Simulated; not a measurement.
V started on a Be site in zincblende BeSe, 64 atoms, charge +2

The calculation used an electronic-structure code, DFT, PBEsol, PAW, plane waves.

Command:

```sh
dft run in.yaml --threads 8 --pin off --max-ram 118750MiB --runs-dir r --events-out ev --progress --plain --backend cuda --devices 0, --max-vram 170GiB
```

The input less its lattice and atoms (starting moments on atoms near the defect: 1 μB in all):

```yaml
crystal:
  symmetry: { detect: false }
kpoints:
  mp_grid: { grid: [1, 1, 1], shift: [0.25, 0.25, 0.25] }
hamiltonian:
  xc: pbesol
total_charge: 2
magnetization:
  spin_polarized: true
scf:
  occupations: { method: fermi_dirac, width: 0.01 }
relax:
  f_tol: 0.03
  max_steps: 80
  escape_saddle: false
  adjacent_minimum: "off"
output:
  forces: true
  eigenvalues: true
  populations: true
  charged_corrections: { epsilon: 7 }
```

Start:

```xyz
64
Lattice="10.2576 0.0000 0.0000 0.0000 10.2576 0.0000 0.0000 0.0000 10.2576" Properties=species:S:1:pos:R:3 pbc="T T T"
Be    0.0009    0.0151   10.2257
Be    0.0147    0.0073    5.1192
Be   10.2492    5.1419    0.0260
Be   10.2478    5.1284    5.0980
Be    5.1326    0.0000   10.2488
Be    5.1289    0.0090    5.1014
Be    5.1149    5.1560    0.0125
Be    2.5658    2.5836    0.0076
Be    2.5780    2.5316    5.1207
Be    2.5351    7.6872   10.2461
Be    2.5302    7.7115    5.1419
Be    7.6969    2.5383   10.2463
Be    7.6825    2.5532    5.1374
Be    7.6832    7.7168   10.2211
Be    7.6841    7.6659    5.1418
Be    2.5753    0.0009    2.5987
Be    2.5693   10.2397    7.6875
Be    2.5854    5.1029    2.5741
Be    2.5437    5.1339    7.7479
Be    7.6920    0.0037    2.5709
Be    7.6782    0.0086    7.7270
Be    7.7486    5.1435    2.5690
Be    7.6478    5.1253    7.6637
Be    0.0061    2.5360    2.5449
Be   10.2543    2.5252    7.7428
Be    0.0007    7.6770    2.5879
Be   10.2431    7.6701    7.7027
Be    5.1458    2.5538    2.5532
Be    5.1402    2.5670    7.6724
Be    5.0919    7.6726    2.5553
Be    5.1060    7.6963    7.6769
V     5.1238    5.1330    5.1400
Se    1.2566    1.2373    1.2814
Se    1.2837    1.2777    6.3743
Se    1.2882    6.4213    1.2901
Se    1.2768    6.4300    6.3795
Se    6.4158    1.3014    1.2844
Se    6.3847    1.2573    6.4528
Se    6.4080    6.3958    1.2762
Se    6.4275    6.4459    6.3862
Se    3.8540    3.8154    1.3221
Se    3.8433    3.8486    6.4223
Se    3.8392    8.9856    1.2684
Se    3.8715    8.9487    6.4241
Se    9.0047    3.8766    1.2988
Se    8.9688    3.8575    6.3783
Se    8.9991    8.9898    1.2701
Se    8.9702    8.9842    6.4003
Se    3.8680    1.3129    3.8531
Se    3.8470    1.2935    8.9579
Se    3.8269    6.4601    3.8497
Se    3.8227    6.4157    8.9835
Se    8.9706    1.2662    3.8479
Se    9.0003    1.2726    9.0004
Se    8.9768    6.4068    3.8299
Se    8.9571    6.4298    8.9770
Se    1.2844    3.8678    3.8824
Se    1.3058    3.8620    9.0105
Se    1.2975    8.9686    3.8545
Se    1.2485    8.9535    8.9802
Se    6.4247    3.8251    3.8434
Se    6.3887    3.8416    8.9531
Se    6.4201    8.9555    3.8260
Se    6.4162    8.9741    8.9621
```

Steps:

```
 step  energy less the first (eV)  largest force component (eV/Å)
start                       0.000                           1.089
    1                      -0.911                           0.229
    2                      -0.968                           0.057
    3                      -0.969                           0.015
```

A structure on the way, about -0.91 eV from the start:

```xyz
64
Lattice="10.2576 0.0000 0.0000 0.0000 10.2576 0.0000 0.0000 0.0000 10.2576" Properties=species:S:1:pos:R:3 pbc="T T T"
Be   10.2488    0.0047    0.0003
Be   10.2518    0.0027    5.1387
Be   10.2521    5.1307    0.0202
Be    0.0061    5.1097    5.1114
Be    5.1281   10.2549   10.2568
Be    5.1275    0.0088    5.1280
Be    5.1358    5.1411    0.0054
Be    2.5431    2.5729   10.2522
Be    2.5001    2.4849    5.0827
Be    2.5455    7.7083   10.2492
Be    2.4794    7.7364    5.1836
Be    7.6951    2.5363   10.2495
Be    7.7707    2.5258    5.1724
Be    7.7064    7.7008   10.2504
Be    7.7349    7.7429    5.1068
Be    2.5384   10.2540    2.5500
Be    2.5568   10.2479    7.7100
Be    2.5231    5.0769    2.5174
Be    2.5160    5.1724    7.7720
Be    7.7063   10.2475    2.5600
Be    7.6885    0.0031    7.7067
Be    7.7699    5.1804    2.5160
Be    7.7268    5.0900    7.7337
Be   10.2533    2.5405    2.5306
Be   10.2441    2.5320    7.7150
Be   10.2522    7.6995    2.5570
Be    0.0037    7.7022    7.7184
Be    5.0845    2.5089    2.4969
Be    5.1802    2.5101    7.7465
Be    5.1603    7.7398    2.5137
Be    5.0796    7.7621    7.7260
V     5.1167    5.1084    5.1145
Se    1.2738    1.2834    1.2668
Se    1.2725    1.2597    6.4263
Se    1.2853    6.4308    1.2793
Se    1.2578    6.3995    6.4250
Se    6.4265    1.2718    1.2793
Se    6.4223    1.2836    6.4106
Se    6.4116    6.4074    1.2715
Se    6.4735    6.4850    6.4402
Se    3.8404    3.8432    1.2663
Se    3.7850    3.7581    6.4715
Se    3.8361    8.9906    1.2726
Se    3.8372    8.9865    6.4118
Se    8.9775    3.8378    1.2694
Se    8.9996    3.8586    6.4256
Se    8.9747    8.9772    1.2798
Se    8.9820    8.9851    6.4333
Se    3.8404    1.2630    3.8416
Se    3.8252    1.2786    8.9895
Se    3.7825    6.5139    3.7870
Se    3.8542    6.4242    8.9943
Se    8.9855    1.2688    3.8298
Se    8.9839    1.2747    8.9858
Se    8.9944    6.4182    3.8491
Se    8.9817    6.4237    8.9770
Se    1.2702    3.8352    3.8359
Se    1.2666    3.8418    8.9779
Se    1.2713    8.9870    3.8459
Se    1.2745    8.9887    8.9873
Se    6.4875    3.7513    3.7831
Se    6.4172    3.8478    8.9858
Se    6.4097    8.9967    3.8491
Se    6.4330    8.9796    8.9899
```

End:

```xyz
64
Lattice="10.2576 0.0000 0.0000 0.0000 10.2576 0.0000 0.0000 0.0000 10.2576" Properties=species:S:1:pos:R:3 pbc="T T T"
Be   10.2546   10.2551   10.2566
Be   10.2493   10.2514    5.1350
Be   10.2563    5.1270    0.0005
Be    0.0009    5.1277    5.1277
Be    5.1328   10.2523   10.2519
Be    5.1269    0.0023    5.1285
Be    5.1259    5.1275    0.0032
Be    2.5545    2.5540    0.0027
Be    2.4978    2.4973    5.0824
Be    2.5549    7.7000   10.2571
Be    2.4985    7.7638    5.1889
Be    7.6989    2.5515   10.2566
Be    7.7563    2.5041    5.1852
Be    7.6982    7.6988    0.0002
Be    7.7456    7.7432    5.0785
Be    2.5522    0.0027    2.5543
Be    2.5489   10.2573    7.7053
Be    2.5092    5.0748    2.5115
Be    2.5068    5.1867    7.7530
Be    7.7035   10.2572    2.5514
Be    7.7009   10.2517    7.7024
Be    7.7521    5.1867    2.5083
Be    7.7467    5.0691    7.7492
Be    0.0012    2.5534    2.5567
Be   10.2545    2.5513    7.7011
Be   10.2548    7.7003    2.5570
Be   10.2555    7.6993    7.6999
Be    5.0799    2.4982    2.5009
Be    5.1829    2.5046    7.7574
Be    5.1870    7.7636    2.5011
Be    5.0754    7.7440    7.7490
V     5.0906    5.0958    5.0915
Se    1.2793    1.2834    1.2805
Se    1.2687    1.2691    6.4196
Se    1.2785    6.4200    1.2809
Se    1.2729    6.4140    6.4151
Se    6.4179    1.2699    1.2719
Se    6.4157    1.2724    6.4176
Se    6.4131    6.4141    1.2754
Se    6.4339    6.4678    6.4339
Se    3.8463    3.8458    1.2764
Se    3.7760    3.7537    6.4882
Se    3.8394    8.9909    1.2725
Se    3.8459    8.9950    6.4200
Se    8.9815    3.8393    1.2785
Se    8.9910    3.8498    6.4168
Se    8.9791    8.9763    1.2810
Se    8.9784    8.9777    6.4198
Se    3.8440    1.2720    3.8459
Se    3.8394    1.2735    8.9891
Se    3.7855    6.5345    3.7899
Se    3.8471    6.4145    8.9927
Se    8.9874    1.2732    3.8415
Se    8.9775    1.2804    8.9798
Se    8.9907    6.4148    3.8491
Se    8.9756    6.4190    8.9770
Se    1.2741    3.8457    3.8483
Se    1.2761    3.8400    8.9829
Se    1.2702    8.9910    3.8413
Se    1.2793    8.9761    8.9811
Se    6.4907    3.7545    3.7803
Se    6.4143    3.8493    8.9929
Se    6.4183    8.9952    3.8477
Se    6.4183    8.9773    8.9803
```

Self-consistency was reached.

Time: 10 s of wall time on one NVIDIA GB200 with 8 processor threads, on a host shared with other runs; peak host memory 2 GiB.

Q: How much energy did the relaxation gain, and which atom moved most?

A: 0.97 eV in 3 steps, from a start with small random displacements; atom 30 (Be) moved 0.14 Å, the median atom 0.04 Å (drift of the whole cell removed).

The moment started at 1 μB and ended at 1.0 μB; no other spin state is shown. The one k point has no symmetry partners, which can distort the end along one axis.
